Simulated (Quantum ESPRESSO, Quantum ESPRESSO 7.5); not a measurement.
**Si/GaP(110) interfaces: a series in the in-plane cubic lattice constant**

Wanted: a table for Si/GaP(110) interfaces against the in-plane cubic lattice constant, and what can be fitted to it.

Method: plane-wave DFT, PBE, GBRV ultrasoft pseudopotentials, in Quantum ESPRESSO 7.5.

### Step 1. The structure

Symmetry: Imma, No. 74, orthorhombic system. Conventional cell: a = 3.840 Å, b = 3.893 Å, c = 5.430 Å, α = 90.00°, β = 90.00°, γ = 90.00°. Nearest to Si lie 4 Si at 2.35 to 2.37 Å.

Set-up: Each bulk cell keeps the common in-plane lattice and relaxes along the normal and in its atoms; the superlattice is stacked from these relaxed cells and held, so that both halves are the crystals whose edges are computed. Edges are hung on the mean electrostatic potential over one period in the middle of each half. Fermi-Dirac smearing of 0.002 Ry; edges are taken by band count, which loses its meaning where this level closes a crystal's gap.

Members 5.464, 5.481, 5.499 and 5.516 took the same steps and show in the table alone.

### Step 2. Variable-cell relaxation, 5.43 Å

What the set-up leaves free in this member is relaxed.

File m0.first.relax.in:

```
&control
  prefix = 'm0.first.relax'
  outdir = './out'
  pseudo_dir = './pseudo'
  nstep = 70
  forc_conv_thr = 0.0004
  calculation = 'vc-relax'
/
&system
  ibrav = 0
  nat = 4
  ntyp = 1
  ecutwfc = 48
  ecutrho = 240
  occupations = 'smearing'
  smearing = 'fd'
  degauss = 0.002
/
&electrons
  conv_thr = 1e-09
  mixing_beta = 0.4
  electron_maxstep = 120
/
&ions
/
&cell
  cell_dofree = 'z'
  press_conv_thr = 0.4
/
ATOMIC_SPECIES
  Si  28.0850  si_pbe_v1.uspp.F.UPF
CELL_PARAMETERS angstrom
  5.43000000000000 0.00000000000000 0.00000000000000
  0.00000000000000 3.83958982184295 0.00000000000000
  0.00000000000000 0.00000000000000 3.89257616138439
ATOMIC_POSITIONS crystal
  Si  0.000000000000 0.000000000000 0.000000000000
  Si  0.250000000000 0.500000000000 0.000000000000
  Si  0.500000000000 0.500000000000 0.500000000000
  Si  0.750000000000 0.000000000000 0.500000000000
K_POINTS automatic
  3 4 4 0 0 0
```

Started as:

```sh
> OMP_NUM_THREADS=1 mpirun -n 4 pw.x -nk 2 -in m0.first.relax.in > m0.first.relax.out
```

The program printed:

```text
Program PWSCF v.7.5 starts
[citation notice left out]

     Parallel version (MPI & OpenMP), running on       4 processor cores
     Number of MPI processes:                 4
     Threads/MPI process:                     1

     MPI processes distributed on     1 nodes
[...]
Current dimensions of program PWSCF are:
     Max number of different atomic species (ntypx) = 10
     Max number of k-points (npk) =  40000
     Max angular momentum in pseudopotentials (lmaxx) =  4
     Found identity + ( -0.5000 -0.5000 -0.5000) symmetry
     This is a supercell, fractional translations are disabled
     Message from routine setup:
     using ibrav=0 with symmetry is DISCOURAGED, use correct ibrav instead

     K-points division:     npool     =       2
     R & G space division:  proc/nbgrp/npool/nimage =       2
     Subspace diagonalization in iterative solution of the eigenvalue problem:
     a serial algorithm will be used

     Parallelization info
     --------------------
     sticks:   dense  smooth     PW     G-vecs:    dense   smooth      PW
     Min         704     562    168                17168    12278    2014
     Max         705     563    169                17169    12279    2015
     Sum        1409    1125    337                34337    24557    4029

     Using Slab Decomposition

     bravais-lattice index     =            0
     lattice parameter (alat)  =      10.2612  a.u.
     unit-cell volume          =     547.6693 (a.u.)^3
     number of atoms/cell      =            4
     number of atomic types    =            1
     number of electrons       =        16.00
     number of Kohn-Sham states=           12
     kinetic-energy cutoff     =      48.0000  Ry
     charge density cutoff     =     240.0000  Ry
     scf convergence threshold =      1.0E-09
     mixing beta               =       0.4000
     number of iterations used =            8  plain     mixing
     energy convergence thresh.=      1.0E-04
     force convergence thresh. =      4.0E-04
     press convergence thresh. =      4.0E-01
     Exchange-correlation= SLA  PW   PBE  PBE
                           (   1   4   3   4   0   0   0)
     nstep                     =           70

     celldm(1)=  10.261213  celldm(2)=   0.000000  celldm(3)=   0.000000
     celldm(4)=   0.000000  celldm(5)=   0.000000  celldm(6)=   0.000000

     crystal axes: (cart. coord. in units of alat)
               a(1) = (   1.000000   0.000000   0.000000 )
               a(2) = (   0.000000   0.707107   0.000000 )
               a(3) = (   0.000000   0.000000   0.716865 )

     reciprocal axes: (cart. coord. in units 2 pi/alat)
               b(1) = (  1.000000  0.000000  0.000000 )
               b(2) = (  0.000000  1.414214  0.000000 )
               b(3) = (  0.000000  0.000000  1.394963 )

     PseudoPot. # 1 for Si read from file:
     ./pseudo/si_pbe_v1.uspp.F.UPF
     Pseudo is Ultrasoft + core correction, Zval =  4.0
     Generated by new atomic code, or converted to UPF format
     Using radial grid of  899 points,  6 beta functions with:
                l(1) =   0
                l(2) =   0
                l(3) =   1
                l(4) =   1
                l(5) =   2
                l(6) =   2
     Q(r) pseudized with  8 coefficients,  rinner =    0.900   0.900   0.900
                                                       0.900   0.900

     atomic species   valence    mass     pseudopotential
     Si                4.00    28.08500     Si( 1.00)

      4 Sym. Ops. (no inversion) found

   Cartesian axes

     site n.     atom                  positions (alat units)
         1        Si     tau(   1) = (   0.0000000   0.0000000   0.0000000  )
         2        Si     tau(   2) = (   0.2500000   0.3535534   0.0000000  )
         3        Si     tau(   3) = (   0.5000000   0.3535534   0.3584324  )
         4        Si     tau(   4) = (   0.7500000   0.0000000   0.3584324  )

     number of k points=    18  Fermi-Dirac smearing, width (Ry)=  0.0020
                       cart. coord. in units 2pi/alat
        k(    1) = (   0.0000000   0.0000000   0.0000000), wk =   0.0416667
        k(    2) = (   0.0000000   0.0000000   0.3487408), wk =   0.0833333
        k(    3) = (   0.0000000   0.0000000  -0.6974815), wk =   0.0416667
        k(    4) = (   0.0000000   0.3535534   0.0000000), wk =   0.0833333
        k(    5) = (   0.0000000   0.3535534   0.3487408), wk =   0.1666667
        k(    6) = (   0.0000000   0.3535534  -0.6974815), wk =   0.0833333
        k(    7) = (   0.0000000  -0.7071068   0.0000000), wk =   0.0416667
        k(    8) = (   0.0000000  -0.7071068   0.3487408), wk =   0.0833333
        k(    9) = (   0.0000000  -0.7071068  -0.6974815), wk =   0.0416667
        k(   10) = (   0.3333333   0.0000000   0.0000000), wk =   0.0833333
[...]
k(   18) = (   0.3333333  -0.7071068  -0.6974815), wk =   0.0833333

     Dense  grid:    34337 G-vectors     FFT dimensions: (  54,  36,  40)

     Smooth grid:    24557 G-vectors     FFT dimensions: (  45,  36,  36)

     Estimated max dynamical RAM per process >      43.16 MB

     Estimated total dynamical RAM >     164.25 MB

     Initial potential from superposition of free atoms

     starting charge      15.9973, renormalised to      16.0000
     Starting wfcs are   16 randomized atomic wfcs

     total cpu time spent up to now is        0.7 secs

     per-process dynamical memory:    20.1 Mb

     Self-consistent Calculation

     iteration #  1     ecut=    48.00 Ry     beta= 0.40
     Davidson diagonalization with overlap
     ethr =  1.00E-02,  avg # of iterations =  3.3

     Threshold (ethr) on eigenvalues was too large:
     Diagonalizing with lowered threshold

     Davidson diagonalization with overlap
     ethr =  6.63E-04,  avg # of iterations =  1.3

     total cpu time spent up to now is        1.9 secs

     total energy              =     -38.38055145 Ry
     estimated scf accuracy    <       0.11295396 Ry

     iteration #  2     ecut=    48.00 Ry     beta= 0.40
[...]
total energy              =     -38.37544354 Ry
     estimated scf accuracy    <       0.03284420 Ry

     iteration #  3     ecut=    48.00 Ry     beta= 0.40
[...]
total energy              =     -38.37721617 Ry
     estimated scf accuracy    <       0.00047522 Ry

     iteration #  4     ecut=    48.00 Ry     beta= 0.40
[...]
total energy              =     -38.37742911 Ry
[...]
0.000000000   3.839589822   0.000000000
   0.000000000   0.000000000   3.890878369

ATOMIC_POSITIONS (crystal)
Si              -0.0008404724        0.0000000000        0.0000000000
Si               0.2508404609        0.5000000000        0.0000000000
Si               0.4991595298        0.5000000000        0.5000000000
Si               0.7508404818        0.0000000000        0.5000000000

[...]
NEW-OLD atomic charge density approx. for the potential
     New effective cutoffs (rho, wfc):  239.97   48.03

     total cpu time spent up to now is       11.4 secs

     per-process dynamical memory:    48.5 Mb

     Self-consistent Calculation

     iteration #  1     ecut=    48.00 Ry     beta= 0.40
     Davidson diagonalization with overlap
     ethr =  1.00E-06,  avg # of iterations =  2.0

     Threshold (ethr) on eigenvalues was too large:
     Diagonalizing with lowered threshold

     Davidson diagonalization with overlap
     ethr =  4.20E-09,  avg # of iterations =  5.1

     total cpu time spent up to now is       12.9 secs

     total energy              =     -38.37752884 Ry
     estimated scf accuracy    <       0.00000075 Ry

[...]
iteration #  5     ecut=    48.00 Ry     beta= 0.40
[...]
End of self-consistent calculation

[...]
the Fermi energy is     6.4023 ev

!    total energy              =     -38.37752889 Ry
     estimated scf accuracy    <          2.1E-12 Ry
     smearing contrib. (-TS)   =      -0.00000008 Ry
     internal energy E=F+TS    =     -38.37752881 Ry

     The total energy is F=E-TS. E is the sum of the following terms:
     one-electron contribution =      10.02092298 Ry
     hartree contribution      =       2.27027280 Ry
     xc contribution           =     -17.21875120 Ry
     ewald contribution        =     -33.44997339 Ry

     convergence has been achieved in   5 iterations

     Forces acting on atoms (cartesian axes, Ry/au):

     atom    1 type  1   force =    -0.00012312    0.00000000    0.00000000
     atom    2 type  1   force =     0.00012316    0.00000000    0.00000000
     atom    3 type  1   force =    -0.00012313    0.00000000    0.00000000
     atom    4 type  1   force =     0.00012309    0.00000000    0.00000000

     Total force =     0.000246     Total SCF correction =     0.000000

     Computing stress (Cartesian axis) and pressure

          total   stress  (Ry/bohr**3)                   (kbar)     P=        8.95
   0.00002216   0.00000000   0.00000000            3.26        0.00        0.00
   0.00000000   0.00015052   0.00000000            0.00       22.14        0.00
   0.00000000   0.00000000   0.00000991            0.00        0.00        1.46

     Energy error            =      1.6E-05 Ry
     Gradient error          =      1.2E-04 Ry/Bohr
     Cell gradient error     =      1.5E+00 kbar

     number of scf cycles    =   3
     number of bfgs steps    =   2

     enthalpy           old  =     -38.3775125462 Ry
     enthalpy           new  =     -38.3775288915 Ry

     CASE: enthalpy          _new < enthalpy          _old

     new trust radius        =       0.0011980655 bohr
     new conv_thr            =            1.0E-11 Ry

     new unit-cell volume =    547.57056 a.u.^3 (    81.14159 Ang^3 )
     density =      2.29901 g/cm^3

CELL_PARAMETERS (angstrom)
   5.430000000   0.000000000   0.000000000
   0.000000000   3.839589822   0.000000000
   0.000000000   0.000000000   3.891874539

ATOMIC_POSITIONS (crystal)
Si              -0.0008796628        0.0000000000        0.0000000000
Si               0.2508796550        0.5000000000        0.0000000000
Si               0.4991203387        0.5000000000        0.5000000000
Si               0.7508796690        0.0000000000        0.5000000000

[...]
NEW-OLD atomic charge density approx. for the potential
     New effective cutoffs (rho, wfc):  239.85   48.01

     total cpu time spent up to now is       16.2 secs

     per-process dynamical memory:    48.5 Mb

[...]
!    total energy              =     -38.37753019 Ry
[...]
Total force =     0.000012     Total SCF correction =     0.000002
[...]
number of bfgs steps    =   3
[...]
new trust radius        =       0.0017968682 bohr
[...]
!    total energy              =     -38.37753121 Ry
[...]
Total force =     0.000051     Total SCF correction =     0.000001
[...]
Self-consistent Calculation

     iteration #  1     ecut=    48.00 Ry     beta= 0.40
     Davidson diagonalization with overlap
     c_bands:  1 eigenvalues not converged
     ethr =  1.00E-06,  avg # of iterations = 14.6

     total cpu time spent up to now is       27.4 secs

     total energy              =     -38.38098589 Ry
     estimated scf accuracy    <       0.11504043 Ry

[...]
iteration # 10     ecut=    48.00 Ry     beta= 0.40
[...]
End of self-consistent calculation

          k = 0.0000 0.0000 0.0000 (  3031 PWs)   bands (ev):

    -5.8026  -1.7092  -1.6530   3.1267   3.3023   5.9910   6.0961   6.1121
     6.6661   6.8674   8.5547   8.5762

          k = 0.0000 0.0000 0.3487 (  3066 PWs)   bands (ev):

    -5.2794  -2.1615  -1.0786   1.8076   3.3503   3.7150   4.4548   5.8032
     7.3432   9.1330   9.2530   9.4629

          k = 0.0000 0.0000-0.6973 (  3092 PWs)   bands (ev):

    -3.8232  -3.8232   0.6226   0.6226   2.3776   2.3776   4.7780   4.7780
     8.5387   8.5387  10.8708  10.8708

          k = 0.0000 0.3536 0.0000 (  3070 PWs)   bands (ev):

    -5.2619  -2.0668  -1.1190   1.8513   3.4266   3.5558   4.5140   5.6984
     7.1588   8.9250   9.1166   9.4130

          k = 0.0000 0.3536 0.3487 (  3076 PWs)   bands (ev):

    -4.7373  -1.5844  -1.5052   2.2568   2.2850   2.5310   4.2062   4.2212
     7.2282   9.1987  10.2179  10.3917

          k = 0.0000 0.3536-0.6973 (  3080 PWs)   bands (ev):

    -3.2734  -3.2734   0.1370   0.1370   2.7671   2.7671   3.3440   3.3440
     8.0498   8.0498   8.7707   8.7707

[...]
the Fermi energy is     6.3944 ev

!    total energy              =     -38.37753122 Ry
     estimated scf accuracy    <          1.4E-12 Ry
     smearing contrib. (-TS)   =      -0.00000009 Ry
     internal energy E=F+TS    =     -38.37753112 Ry

     The total energy is F=E-TS. E is the sum of the following terms:
     one-electron contribution =      10.01123956 Ry
     hartree contribution      =       2.27134094 Ry
     xc contribution           =     -17.21719964 Ry
     ewald contribution        =     -33.44291198 Ry

     convergence has been achieved in  10 iterations

     Forces acting on atoms (cartesian axes, Ry/au):

     atom    1 type  1   force =     0.00002563    0.00000000    0.00000000
     atom    2 type  1   force =    -0.00002562    0.00000000    0.00000000
     atom    3 type  1   force =     0.00002561    0.00000000    0.00000000
     atom    4 type  1   force =    -0.00002562    0.00000000    0.00000000

     Total force =     0.000051     Total SCF correction =     0.000001

     Computing stress (Cartesian axis) and pressure

          total   stress  (Ry/bohr**3)                   (kbar)     P=        8.35
   0.00001948   0.00000000   0.00000000            2.86        0.00        0.00
   0.00000000   0.00014831   0.00000000            0.00       21.82        0.00
   0.00000000   0.00000000   0.00000257            0.00        0.00        0.38

[...]
=------------------------------------------------------------------------------=
   JOB DONE.
=------------------------------------------------------------------------------=
```

It took 34 s on 4 MPI ranks of Arm Neoverse N1, shared host; peak memory 0.32 GiB.

The steps of the relaxation:

```csv
step,energy less that of the first step (eV),largest force (eV/Å),volume (Å³)
1,0.0000,0.1278,81.16
2,-0.0010,0.0541,81.12
3,-0.0012,0.0032,81.12
4,-0.0012,0.0002,81.14
5,-0.0012,0.0007,81.17
6,-0.0012,0.0007,81.17
```

```csv
cell as run,before,after,change
a (Å),5.430,5.430,+0.0 %
b (Å),3.840,3.840,+0.0 %
c (Å),3.893,3.893,+0.0 %
volume (Å³/atom),20.29,20.29,+0.0 %
```

Final coordinates:

```xyz
4
Lattice="5.4300 0.0000 0.0000 0.0000 3.8396 0.0000 0.0000 0.0000 3.8934" Properties=species:S:1:pos:R:3 pbc="T T T"
Si   -0.0049    0.0000    0.0000
Si    1.3624    1.9198    0.0000
Si    2.7101    1.9198    1.9467
Si    4.0774    0.0000    1.9467
```

 The last row is no step: it is a fresh SCF in the final cell with a new plane-wave basis, +0 meV from the row before.

This step gave:

| Property | Result |
| --- | --- |
| free energy | -522.1529 eV |
| Fermi energy | 6.394 eV |

(Continued in part 2 of 10.)

[Logs are printed without paths, hosts, clocks, repeated set-up lines and the standing remarks that a program may print on its own settings, such as how far it seeks lower states.]

[Hosts, paths, dates, database ids (printed as entryN), source tags and the programs' standing remarks are cut or masked in the printed files.]

[Maps of the electrostatic potential energy from the unnamed code leave out the sawtooth potential of an applied field or a dipole correction, so their vacuum need not be flat; planar profiles and work functions include it.]
